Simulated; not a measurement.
Structure: In4PN3 as one 8-atom ordering (P-4m2) on the zincblende lattice, at its r2SCAN minimum. The symmetry is P-4m2 (No. 115, tetragonal); conventional cell a = 3.717 Å, c = 10.294 Å, 17.78 Å³ an atom. Around N lie 4 In at 2.19–2.21 Å; around In lie 4 N at 2.19 Å; around N lie 4 In at 2.19 Å; around In lie 2 N at 2.21 Å and 2 P at 2.48 Å; around P lie 4 In at 2.48 Å.

```cif
data_structure
_symmetry_space_group_name_H-M 'P 1'
_symmetry_Int_Tables_number 1
_cell_length_a 3.7168
_cell_length_b 3.7168
_cell_length_c 10.2944
_cell_angle_alpha 90.000
_cell_angle_beta 90.000
_cell_angle_gamma 90.000
_cell_volume 142.21
loop_
_atom_site_label
_atom_site_type_symbol
_atom_site_fract_x
_atom_site_fract_y
_atom_site_fract_z
_atom_site_occupancy
N1 N 0.00000 0.00000 0.22480 1
In1 In 0.00000 0.50000 0.11203 1
N2 N 0.50000 0.50000 0.00000 1
In2 In 0.50000 0.00000 0.88797 1
N3 N 0.00000 0.00000 0.77520 1
In3 In 0.00000 0.50000 0.65965 1
P1 P 0.50000 0.50000 0.50000 1
In4 In 0.50000 0.00000 0.34035 1
```

The questions ask for values computed with an electronic-structure code on this geometry. No magnetic order. The prototype was imposed, so other structures may be more stable.

(1) Is there a gap with PBE, and of what kind?

(2) How does the gap change from PBE to PBE+SOC (8×8×4)?

(3) What does r2SCAN give for the gap (8×8×4 mesh)?

Results:

(1) PBE gives no gap: the lowest nominally empty band dips 0.15 eV below the top of the last filled one (its bottom at Γ–Z (0.40 of the way from Γ), the top at X), so the cell is a metal or semimetal at this level.

(2) PBE+SOC gives no gap: the lowest nominally empty band dips 0.14 eV below the top of the last filled one (its bottom at Γ–Z (0.40 of the way from Γ), the top at X), so the cell is a metal or semimetal at this level.

(3) r2SCAN gives no gap: the lowest nominally empty band dips 0.15 eV below the top of the last filled one (its bottom at Γ–Z (0.40 of the way from Γ), the top at X), so the cell is a metal or semimetal at this level.

Only the levels marked +SOC include spin-orbit coupling.

Where an edge lies off the special points, it is a point of the mesh or the k point where a search put PBE's edge or least direct gap, reused for the other functionals, whose own edges may lie a little apart.

Cost: 5 timed runs behind this (inputs of 8 atoms) took 7.4 to 40 s of wall time each (median 15 s), on 4 threads of Intel Xeon 6975P-C (Granite Rapids). Of these: PBE band structure, 7.4 s; r2SCAN single point, 9.9 s; PBE relaxation, 15 s; r2SCAN relaxation, 23 s. Launch command: `dft run input.yaml --threads 4 --pin off --max-ram 6451MiB --backend cpu --events-out ev --progress --plain --runs-dir out`. The times give a sense of scale, and aren't a controlled comparison. The hosts were shared, and the program was a development build.
